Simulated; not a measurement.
**Structure search for HfNb3O3**

These are results of DFT PBE, scalar-relativistic, plane waves, PAW, not measurements. All cells share a 420 eV cutoff and Γ-centred k meshes spaced at most about 0.3 Å⁻¹ (about 0.25 or finer for metals, 2π included). No spin polarisation.

The zero of energy is the elements' standard structures at the same level (O₂ as a molecule); no fitted shifts are applied.

Temperature and zero-point effects are left out. Only the structures computed here compete, so a lower one can exist. For metals, differences of a few meV/atom aren't resolved. These runs have no spin–orbit coupling, which can matter for Hf. In Cm, Pm-3m, P-6m2, P4/mmm at 12.6 Å³/atom, P4/mmm at 12.5 Å³/atom and others an odd number of electrons in the primitive cell allows no gap without spin; a larger cell or a magnetic state could open one. A magnetic state wasn't ruled out in cells without spin, among them Cm, Pm-3m, P-6m2, P4/mmm at 12.6 Å³/atom, P4/mmm at 12.5 Å³/atom and others.

Invented guesses were relaxed alike, and ends that match in structure were merged. ΔE counts from the first row. Coordination counts O atoms around Hf and Nb (those within 1.25 times the shortest such distance or 1.15 times the sum of covalent radii; a slash parts the counts of unlike sites).

```tsv
#	reached from	type and space group	atoms	Å³/atom	coordination	ΔE (meV/atom)	gap on mesh (eV)
1	Zn3SbN3 type (Cm)	Cm (No. 8)	7	14.8	Hf 3, Nb 3	0	0.00
2	LiCu3O3 type (Pm-3m)	Pm-3m (No. 221)	7	12.4	Hf 6, Nb 4	9	0.00
3	random cell	P-6m2 (No. 187)	7	13.5	Hf 3, Nb 4	19	0.00
4	a cell proposed by chemical analogy	P4/mmm (No. 123)	7	12.6	Hf 6, Nb 2/5	78	0.00
5	a cell proposed by chemical analogy	P4/mmm (No. 123)	7	12.5	Hf 4, Nb 4/6	90	0.00
6	random cell	P-62m (No. 189)	7	15.1	Hf 3, Nb 2	141	0.00
```

The lowest: Space group Cm (No. 8), monoclinic, a = 6.795 Å, b = 6.787 Å, c = 5.617 Å, β = 126.7°. Hf is surrounded by 3 O at 2.08–2.15 Å, 7 Nb at 2.89–3.21 Å and 2 Nb at 3.51 Å; around Nb on a site of symmetry m lie 3 O at 2.14–2.18 Å, 2 Nb at 2.85 Å, 1 Hf at 2.89 Å, 2 Nb at 3.28 Å, 2 Hf at 3.51 Å and 4 Nb at 3.52–3.60 Å; Nb on a site of symmetry 1 is surrounded by 3 O at 2.06–2.09 Å, 2 Nb at 2.85–2.87 Å and 3 Hf at 3.04–3.21 Å; around O on a site of symmetry 1 lie 3 Nb at 2.06–2.14 Å and 1 Hf at 2.08 Å; O on a site of symmetry m is surrounded by 3 Nb at 2.08–2.18 Å and 1 Hf at 2.15 Å. Its energy over the elements is −1.51 eV/atom. Whether it is stable depends on the other phases of the system, which aren't compared here. An observed structure of this formula, if there is one, may be missing.

```
CELL_PARAMETERS angstrom
3.39736 -3.39326 0.00000
3.39736 3.39326 0.00000
-3.35327 0.00000 4.50671
ATOMIC_POSITIONS crystal
Hf 0.87934 0.87934 0.96267
Nb 0.53932 0.53932 0.11142
Nb 0.76663 0.18991 0.53276
Nb 0.18991 0.76663 0.53276
O 0.90899 0.32117 0.28367
O 0.32117 0.90899 0.28367
O 0.14089 0.14089 0.86515
```

The second: Space group Pm-3m (No. 221), cubic, a = 4.432 Å. Around Hf lie 6 O at 2.22 Å and 12 Nb at 3.13 Å; Nb has 4 O at 2.22 Å, 4 Hf at 3.13 Å and 8 Nb at 3.13 Å; O is surrounded by 2 Hf at 2.22 Å and 4 Nb at 2.22 Å. Counting O atoms around Hf and Nb, the first has Hf 3, Nb 3 and the second has Hf 6, Nb 4. Cells relaxed within their symmetry can be saddle points. Some candidate types were left out of the draw beforehand, so a known form may be missing.
